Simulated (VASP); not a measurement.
CuW3:

```
CELL_PARAMETERS angstrom
5.01419 0.00000 0.00000
0.00000 5.01419 0.00000
0.00000 0.00000 5.01419
ATOMIC_POSITIONS crystal
Cu 0.00000 0.00000 0.00000
Cu 0.50000 0.50000 0.50000
W 0.00000 0.50000 0.25000
W 0.00000 0.50000 0.75000
W 0.25000 0.00000 0.50000
W 0.75000 0.00000 0.50000
W 0.50000 0.75000 0.00000
W 0.50000 0.25000 0.00000
```

The cell was built by a generator and needn't be a form met in nature.

- Program: VASP 6.6.1
- Task: relaxation of cell and atoms
- Functional: PBE
- Potentials or basis: VASP PAW PBE potentials, release 64 (Cu, W_sv)
- Cutoff: 600 eV
- k mesh: 4 × 4 × 4
- Occupations: gaussian, width 0.1 eV
- Spin: no spin polarisation

At the start: pressure -8.4 GPa; volume 15.76 Å³/atom.

Where does the relaxation end?

Over 3 steps the energy falls by 14.4 meV/atom and the volume is 15.24 Å³/atom (-3.3 %); space group Pm-3n (No. 223, to 0.05 Å).

The path:
```csv
step,energy change (eV),largest force (eV/Å),pressure (GPa),volume (Å³)
1,0.0000,0.0000,-8.36,126.07
2,0.6849,0.0000,27.32,111.65
3,-0.1150,0.0000,-0.30,121.93
```

Final structure:
```
CELL_PARAMETERS angstrom
4.95867 0.00000 0.00000
0.00000 4.95867 0.00000
0.00000 0.00000 4.95867
ATOMIC_POSITIONS crystal
Cu 0.00000 0.00000 0.00000
Cu 0.50000 0.50000 0.50000
W 0.00000 0.50000 0.25000
W 0.00000 0.50000 0.75000
W 0.25000 0.00000 0.50000
W 0.75000 0.00000 0.50000
W 0.50000 0.75000 0.00000
W 0.50000 0.25000 0.00000
```

The PBE cell relaxation behind this (8 atoms in its input) took 5.1 min of wall time on one MPI rank of Intel Xeon Platinum 8488C (Sapphire Rapids). The command was `mpirun -np 1 vasp_std > vasp.out`. The host was shared with other jobs.
